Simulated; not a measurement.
# ZrS (rocksalt type): how the settings move a single-point run

Aim: see which settings change the result for ZrS (rocksalt type), by how much, and at what cost.

Program: an electronic-structure code. Level of theory: reference: DFT, PBE, PAW with the program's default frozen-core files, scalar-relativistic. These are calculated values, not measurements.

## (1) The starting structure

It takes space group Fm-3m (No. 225, cubic). Conventional cell: a = 4.007 Å, b = 4.007 Å, c = 4.007 Å, α = 90.00°, β = 90.00°, γ = 90.00°. Around Zr (site symmetry m-3m) lie 6 S at 2.00 Å. Around S (site symmetry m-3m) lie 6 Zr at 2.00 Å.

Coordinates:

```cif
data_structure
_symmetry_space_group_name_H-M 'Fm-3m'
_symmetry_Int_Tables_number 225
_cell_length_a 4.0068
_cell_length_b 4.0068
_cell_length_c 4.0068
_cell_angle_alpha 90.000
_cell_angle_beta 90.000
_cell_angle_gamma 90.000
_cell_volume 64.33
loop_
_atom_site_label
_atom_site_type_symbol
_atom_site_symmetry_multiplicity
_atom_site_Wyckoff_symbol
_atom_site_fract_x
_atom_site_fract_y
_atom_site_fract_z
_atom_site_occupancy
Zr1 Zr 4 a 0.00000 0.00000 0.00000 1
S1 S 4 b 0.50000 0.00000 0.00000 1
```

## (2) Reference

File input.yaml:

```yaml
crystal:
  lattice:
    - [0.0, 2.0034214534, 2.0034214534]
    - [2.0034214534, 0.0, 2.0034214534]
    - [2.0034214534, 2.0034214534, 0.0]
  atoms:
    - { symbol: Zr, position: [0.0, 0.0, 0.0] }
    - { symbol: S, position: [0.5, 0.5, 0.5] }
kpoints:
  mp_grid: { grid: [15, 15, 15] }
  band_path:
    path:
      - [0.0, 0.0, 0.0]
      - [0.5, 0.0, 0.5]
      - [0.625, 0.25, 0.625]
      - [0.375, 0.375, 0.75]
      - [0.0, 0.0, 0.0]
      - [0.5, 0.5, 0.5]
      - [0.5, 0.25, 0.75]
      - [0.5, 0.0, 0.5]
    npoints: 8
scf:
  occupations: { method: fermi_dirac, width: 0.08 }
hamiltonian:
  xc: pbe
  pseudopotentials: { kind: paw }
output:
  forces: true
  stress: true
  eigenvalues: true
  populations: true
  dos: { projected: true, de: 0.2, e_range: [-14, 8] }
```

On the command line:

```console
$ dft run input.yaml --threads 1 --pin off --max-ram 2048MiB --backend cpu --events-out ev --progress --plain --runs-dir out
```

From the output:

```text
[...]
Basis set: ecut = 420 eV, 331 PW (Γ), exchange–correlation on 40×40×40 points (8 copies of the dense FFT grid, shifted against one another)
[...]
k-points: 120 of 3375
[...]
SCF iter   1: F=—  HF=-5071.539421 eV  |F-HF|=—  |Δ(HF+E_count)|=         —  Δρ=9.15e-2  dr2=1.24e0  ethr=1.77e-3  ⟨swp⟩=6.0  Hψ=23228  notcnv=0  defer=79
[...]
preconditioner: auto → none  [metal: Δε(μ)=0.063 eV  Ē_g=25.698 eV  σ=0.080 eV  W_gap=0.19  n_scr=8 (ndim 8)  ℏωp=37.0 eV  f_vac=0.000  D(μ)=0.63/eV (n_scr^D=0)  sad-step TF]
SCF iter   2: F=—  HF=-5071.185127 eV  |F-HF|=—  |Δ(HF+E_count)|=   3.54e-1  Δρ=4.86e-2  dr2=3.43e-1  ethr=1.77e-3  ⟨swp⟩=2.4  Hψ=3920  notcnv=0  defer=226
[...]
SCF iter   6: F=—  HF=-5071.048910 eV  |F-HF|=—  |Δ(HF+E_count)|=   1.17e-5  Δρ=1.22e-5  dr2=5.99e-9  ethr=5.56e-10  ⟨swp⟩=10.6  Hψ=11040  notcnv=0
SCF iter   7: F=-5071.048910 eV  HF=-5071.048910 eV  |F-HF|=1.09e-11  |Δ(HF+E_count)|=   3.77e-9  Δρ=5.52e-7  dr2=2.78e-11  ethr=3.33e-11  ⟨swp⟩=1.8  Hψ=5268  notcnv=0
[...]
SCF converged after 7 iterations
Free energy (F): -5071.048910 eV
[...]
E sigma→0 (E₀):  -5071.041857 eV
[...]
Fermi energy:    32.823912 eV
[...]
  P = ⅓ Tr σ = 563.6311 GPa (5636.311 kbar)
[...]
```

It took 2 s on 1 thread of Intel Xeon 6975P-C (Granite Rapids), shared host; peak memory 0.35 GiB.

## (3) Changed: chi_scale 0.1, dispersion d3bj

input.yaml: that of step 2 with these lines changed.

```diff
@@ -23,2 +23,3 @@
   occupations: { method: fermi_dirac, width: 0.08 }
+  initial_density: { chi_scale: 0.1 }
 hamiltonian:
@@ -26,2 +27,3 @@
   pseudopotentials: { kind: paw }
+  dispersion: d3bj
 output:
@@ -31,2 +33,5 @@
   populations: true
-  dos: { projected: true, de: 0.2, e_range: [-14, 8] }
+  write_density: true
+  write_potential: true
+  elf: true
+  volumetric_format: npy
```

On the command line:

```console
$ dft run input.yaml --threads 1 --pin off --max-ram 2048MiB --backend cpu --events-out ev --progress --plain --runs-dir out
```

The log of the run, shortened:

```text
[...]
Pseudopotentials: kind: paw
Pseudopotential: Zr, paw, valence charge 12, recommended cutoff 420 eV (normal)
Pseudopotential: S, paw, valence charge 6, recommended cutoff 420 eV (normal)
Functional definition: PBE
[...]
Crystal: 2 atoms, lattice volume = 16.082 Å³
Basis set: ecut = 420 eV, 331 PW (Γ), exchange–correlation on 40×40×40 points (8 copies of the dense FFT grid, shifted against one another)
Bands: 13, of which v1, the nominal top of the filled ones, is band 9 counted from 1 (8 counted from 0)
Symmetry: 48 space group operations
Space group: Fm-3m (ITA 225), of the structure as read, at distance tolerance 2.5e-5 Å
k-points: 120 of 3375
[...]
SCF iter   1: F=—  HF=-5073.510085 eV  |F-HF|=—  |Δ(HF+E_count)|=         —  Δρ=4.97e-2  dr2=2.38e-1  ethr=3.10e-3  ⟨swp⟩=5.9  Hψ=22282  notcnv=0  defer=66
[...]
SCF iter   7: F=-5073.350947 eV  HF=-5073.350947 eV  |F-HF|=1.50e-9  |Δ(HF+E_count)|=   1.26e-7  Δρ=4.05e-6  dr2=1.63e-9  ethr=5.56e-10  ⟨swp⟩=12.7  Hψ=13619  notcnv=0
[...]
NSCF: frozen V_eff on 57 k-points
SCF converged after 7 iterations
Free energy (F): -5073.350947 eV
[...]
E sigma→0 (E₀):  -5073.343894 eV
Entropy (-TS):   -0.014106 eV (-7.053 meV/atom)
Fermi energy:    32.823915 eV
[...]
--- Forces (eV/Å), atoms counted from 1 ---
  atom   1  Zr    -0.00000000     0.00000000    -0.00000000
  atom   2  S      0.00000000    -0.00000000     0.00000000
[...]
--- Stress (GPa, compression-positive) ---
      540.341739       0.000000       0.000000
        0.000000     540.341739      -0.000000
       -0.000000      -0.000000     540.341739
  P = ⅓ Tr σ = 540.3417 GPa (5403.417 kbar)
--- Band table (eV; the first three rows and the last of 120) ---
  k-point 0: bands = ["-16.6285", "6.5718", "6.5718", "6.5718", "15.1901", "28.3656", "28.3656", "28.3656", "30.4766", "30.4766", "30.6628", "30.6628", "30.6628", "39.4747", "45.6194", "55.9692", "55.9692"]
[...]
--- Löwdin populations: 2 sites ---
  site symbol       q [e]
     0     Zr     12.7995
     1      S      4.9047
  spilling = 0.016431 (of n_electrons = 18.000000)
```

It took 2 s on 1 thread of Intel Xeon 6975P-C (Granite Rapids), shared host; peak memory 0.37 GiB.

The energy moves by -1.15 eV/atom, nearly all of it the dispersion term itself (-1.15 eV/atom); that offset belongs to the model and is no gain or loss of stability; the pressure goes from 563.6 to 540.3 GPa.

## (4) Changing settings: scf.algorithm density_mixing, hubbard.sites [{species: Zr, l: d, u_eff: 4.0}], hubbard.double_counting fll, spin_polarized true

input.yaml: that of step 2 with these lines changed.

```diff
@@ -23,2 +23,3 @@
   occupations: { method: fermi_dirac, width: 0.08 }
+  algorithm: density_mixing
 hamiltonian:
@@ -26,2 +27,3 @@
   pseudopotentials: { kind: paw }
+  hubbard: { sites: [{ species: Zr, l: d, u_eff: 4.0 }], double_counting: fll }
 output:
@@ -31,2 +33,3 @@
   populations: true
-  dos: { projected: true, de: 0.2, e_range: [-14, 8] }
+magnetization:
+  spin_polarized: true
```

On the command line:

```console
$ dft run input.yaml --threads 1 --pin off --max-ram 2048MiB --backend cpu --events-out ev --progress --plain --runs-dir out
```

The log of the run:

```text
Zr: projections on atomic orbitals take those of the free atom [Ar 3d10] 4s2 4p6 4d2 5s2, of charge +0.00 (hamiltonian.pseudopotentials.projection_atoms); the dataset's partial waves leave at most 4.4e-6 of an orbital's norm unspanned inside its sphere
S: projections on atomic orbitals take those of the free atom [Ne] 3s2 3p4, of charge +0.00 (hamiltonian.pseudopotentials.projection_atoms); the dataset's partial waves leave at most 1.6e-7 of an orbital's norm unspanned inside its sphere
band count auto-derived: 14 (N_el = 18.0; filled up to band 9; 13 by the electrons, moments and atoms)
Engine: dft
[... 4 set-up lines as earlier in the session ...]
  parameter kappa = 0.804
  parameter beta = 0.06672455060314922
  exchange = pbe_x(kappa = kappa, mu = beta*pi^2/3)
  correlation = pbe_c(beta = beta)
Crystal: 2 atoms, lattice volume = 16.082 Å³
Basis set: ecut = 420 eV, 331 PW (Γ), exchange–correlation on 40×40×40 points (8 copies of the dense FFT grid, shifted against one another)
Bands: 14, of which v1, the nominal top of the filled ones, is band 9 counted from 1 (8 counted from 0)
[... 2 set-up lines as earlier in the session ...]
k-points: 120 of 3375
Non-local potential: Zr, projectors of the file, l = 0: 3, l = 1: 2, l = 2: 2, l = 3: 2
Non-local potential: S, projectors of the file, l = 0: 2, l = 1: 2, l = 2: 2
PAW form: soft (Blöchl's): semilocal exchange-correlation on the pseudo side does not see the compensation charge
PAW one-centre angular grid: Zr, 590 points (default); XC on 64 Gauss nodes
PAW one-centre angular grid: S, 110 points (default); XC on 64 Gauss nodes
Initial density: superposition of atomic densities (chi_scale 0.1, normalization cell, long waves kept (reshape's long-wave potential 0.00 eV rms))
Initial wavefunctions: pseudopotential atomic-orbital guess
Functional: x = pbe(κ = 0.804, μ = 0.2195149727645171), c = pbe(β = 0.06672455060314922)
iter 1 solved again at ethr=2.78e-3 eV; its pass at ethr=3.10e-3 eV (dr2=5.00e-1 eV) is discarded
SCF iter   1: F=—  HF=-5064.467844 eV  |F-HF|=—  |Δ(HF+E_count)|=         —  Δρ=4.62e-2 (↑4.62e-2 ↓3.78e-2)  dr2=4.69e-1  dr2_m=1.17e-1  M=0.877 μB ∫|m|=0.877 μB  ethr=2.78e-3  ⟨swp⟩=1.0  Hψ=13289  notcnv=0
Mixer restart at iter 1: flushing history
SCF iter   2: F=—  HF=-5065.062257 eV  |F-HF|=—  |Δ(HF+E_count)|=         —  Δρ=4.35e-2 (↑3.61e-2 ↓4.35e-2)  dr2=5.03e-1  dr2_m=8.20e-2  M=0.146 μB ∫|m|=0.146 μB  β_m=0.30  ethr=2.61e-3  ⟨swp⟩=3.0  Hψ=8920  notcnv=0
preconditioner: auto → none  [metal: Δε(μ)=0.028 eV  Ē_g=22.483 eV  σ=0.080 eV  W_gap=0.09  n_scr=8 (ndim 8)  ℏωp=37.0 eV  f_vac=0.000  D(μ)=0.62/eV (n_scr^D=0)  sad-step TF]
SCF iter   3: F=—  HF=-5065.481680 eV  |F-HF|=—  |Δ(HF+E_count)|=   4.19e-1  Δρ=3.05e-2 (↑2.48e-2 ↓3.05e-2)  dr2=2.00e-1  dr2_m=4.62e-2  M=0.108 μB ∫|m|=0.108 μB  β_m=0.65  ethr=2.61e-3  ⟨swp⟩=1.6  Hψ=4742  notcnv=0
SCF iter   4: F=—  HF=-5066.090500 eV  |F-HF|=—  |Δ(HF+E_count)|=   6.09e-1  Δρ=5.72e-3 (↑4.86e-3 ↓5.72e-3)  dr2=1.57e-2  dr2_m=3.69e-4  M=0.018 μB ∫|m|=0.018 μB  β_m=0.60  ethr=1.11e-3  ⟨swp⟩=2.5  Hψ=6128  notcnv=0  defer=72
Mixer restart at iter 4: flushing history
SCF iter   5: F=—  HF=-5066.086663 eV  |F-HF|=—  |Δ(HF+E_count)|=         —  Δρ=1.20e-3 (↑1.20e-3 ↓1.20e-3)  dr2=3.67e-4  dr2_m=0.00e0  M=0.000 μB ∫|m|=0.000 μB  β_m=0.60  ethr=8.74e-5  ⟨swp⟩=6.2  Hψ=8116  notcnv=0  defer=40
SCF iter   6: F=—  HF=-5066.086418 eV  |F-HF|=—  |Δ(HF+E_count)|=   2.45e-4  Δρ=4.43e-4 (↑4.43e-4 ↓4.43e-4)  dr2=5.08e-5  dr2_m=0.00e0  M=0.000 μB ∫|m|=0.000 μB  β_m=0.76  ethr=2.04e-6  ⟨swp⟩=1.0  Hψ=2654  notcnv=0  defer=31
SCF iter   7: F=—  HF=-5066.086385 eV  |F-HF|=—  |Δ(HF+E_count)|=   3.34e-5  Δρ=7.63e-5 (↑7.63e-5 ↓7.63e-5)  dr2=3.94e-6  dr2_m=0.00e0  M=0.000 μB ∫|m|=0.000 μB  β_m=0.65  ethr=2.82e-7  ⟨swp⟩=2.4  Hψ=2619  notcnv=0  defer=31
SCF iter   8: F=-5066.086383 eV  HF=-5066.086383 eV  |F-HF|=4.09e-8  |Δ(HF+E_count)|=   1.43e-6  Δρ=1.80e-5 (↑1.80e-5 ↓1.80e-5)  dr2=5.87e-8  dr2_m=0.00e0  M=0.000 μB ∫|m|=0.000 μB  ethr=5.56e-10  ⟨swp⟩=5.3  Hψ=9006  notcnv=0
SCF 1 converged in 8 iterations: F = -5066.086383 eV  dr2 = 5.87e-8
NSCF: frozen V_eff on 57 k-points
SCF converged after 8 iterations
Magnetization: 0.0000 μB (9.0000 up, 9.0000 down)
Absolute magnetization: 0.0000 μB (∫|ρ↑−ρ↓|)
Spin contamination: 0.0000 ħ² per cell (⟨S²⟩ above its minimum at these occupations)
Per-site moments (μB) at R_I (Å): [(0.0, 0.8264113495275001), (0.0, 0.8264113495275001)]
Free energy (F): -5066.086383 eV
Harris-Foulkes:  -5066.086383 eV  (|F-HF|=4.09e-8)
Internal energy: -5066.072316 eV  (E = F + TS)
E sigma→0 (E₀):  -5066.079350 eV
Entropy (-TS):   -0.014067 eV (-7.033 meV/atom)
Fermi energy:    32.915482 eV
--- Per-component energies (eV) ---
  E_band       = 246.234129
  E_kinetic    = 533.908718
  E_local      = -217.712130  (includes V_loc(G=0)·N_el)
  E_nonlocal   = 112.422821
  E_hartree    = 111.351505
  E_xc         = -286.975013
  E_vxc        = -315.999067  (∫ρ·V_xc dr)
  E_hubbard    = 4.959859  (on-site DFT+U / exact-exchange correction)
  E_vhub       = 0.807976  (the Hubbard potential's part of the band-sum identity)
  E_paw        = -3559.136803  (= ΣΔE_a)
  E_vpaw       = -89.898325  (= ΣTr[D̂ρ^β])
  E_aug_tail   = 0.000029  (compensation charges beyond the density's cutoff)
  E_ewald      = -1764.891303
  E_smearing   = -0.014067  (= −TS)
  E_closure    = -0.000000  (closes the sum)
  Σ components = -5066.086383   (vs F -5066.086383, Δ=0.00e0)
--- Forces (eV/Å), atoms counted from 1 ---
  atom   1  Zr    -0.00000000     0.00000000     0.00000000
  atom   2  S      0.00000000     0.00000000    -0.00000000
  max |Σ_I F_I| component: 3.94e-30 eV/Å
--- Stress (GPa, compression-positive) ---
      567.894552       0.000000       0.000000
        0.000000     567.894552      -0.000000
        0.000000      -0.000000     567.894552
  P = ⅓ Tr σ = 567.8946 GPa (5678.946 kbar)
--- Band table (eV; the first three rows and the last of 240) ---
  k-point 0 ↑: bands = ["-16.6722", "6.5304", "6.5304", "6.5304", "15.2094", "28.5045", "28.5045", "28.5045", "30.6594", "30.6594", "30.6949", "30.6949", "30.6949", "39.4710"]
  k-point 1 ↑: bands = ["-16.6337", "6.2099", "6.5120", "6.5120", "15.5515", "28.0120", "28.3677", "28.3677", "29.2630", "29.2630", "30.9243", "32.6414", "32.6414", "39.9865"]
  k-point 2 ↑: bands = ["-16.5228", "5.4014", "6.4607", "6.4607", "16.4191", "27.0090", "27.1417", "27.1417", "29.5220", "29.5220", "31.2704", "34.8397", "34.8397", "41.4578"]
  k-point 119 ↓: bands = ["-15.3827", "3.4891", "3.5640", "4.4920", "17.0336", "24.3029", "26.7092", "27.3165", "33.5337", "34.5486", "39.1415", "39.9540", "41.9094", "46.6799"]
Occupation matrices written to <dir>
--- Löwdin populations: 2 sites ---
  site symbol       q [e]    m [muB]
     0     Zr     12.7756     0.0000
     1      S      4.9290     0.0000
  spilling = 0.016413 (of n_electrons = 18.000000)
```

Wall time 3.7 s (1 thread of Intel Xeon 6975P-C (Granite Rapids), shared host); peak memory 0.38 GiB.

Changing the solver, Hubbard U, double counting of the Hubbard term and spin polarisation moves the energy by +2.48 eV/atom, and the pressure goes from 563.6 to 567.9 GPa. The moments died out, so spin adds nothing to this shift. The U term adds an energy of its own, so the shift says nothing about which run is better.

## (5) Side by side

| run | ending | energy change | pressure (GPa) | gap (eV) | force (eV/Å) | cycles | time |
| --- | --- | --- | --- | --- | --- | --- | --- |
| reference | converged | 0 | 563.6 | 0.00 | 0.00 | 7 | 2 s |
| 1: chi_scale 0.1, dispersion d3bj | converged | -1.15 eV/atom (offset of the dispersion model) | 540.3 | 0.00 | 0.00 | 7 | 2 s |
| 2: scf.algorithm density_mixing, hubbard.sites [{species: Zr, l: d, u_eff: 4.0}], hubbard.double_counting fll, spin_polarized true | converged | +2.48 eV/atom (Hubbard term changed: no physical gain or loss) | 567.9 | 0.00 | 0.00 | 8 | 3.7 s |

Times don't compare one to one where runs were asked for different outputs or read a saved state (see the inputs); cycles may leave out searches for a lower state.

Residual by cycle in the longest SCF loop of each run; runs are numbered as in the table. The quantity is the density residual dr2, in eV.

| cycle | reference | run 1 | run 2 |
| --- | --- | --- | --- |
| 1 | 1.24 | 0.238 | 0.469 |
| 2 | 0.343 | 0.0804 | 0.503 |
| 3 | 0.00395 | 0.00268 | 0.2 |
| 4 | 1.1e-4 | 2.0e-4 | 0.0157 |
| 5 | 8.2e-7 | 1.6e-5 | 3.7e-4 |
| 6 | 6.0e-9 | 2.8e-7 | 5.1e-5 |
| 7 | 2.8e-11 | 1.6e-9 | 3.9e-6 |
| 8 | - | - | 5.9e-8 |

What this shows: A changed U is a change of model: its shifts are not errors of convergence. The structure is not at rest: the sound run finds 564 GPa, so these are no properties of the relaxed crystal. 

At pressures up to 568 GPa the PAW spheres may overlap and frozen cores may not hold, so those PAW values are rough without an all-electron check.
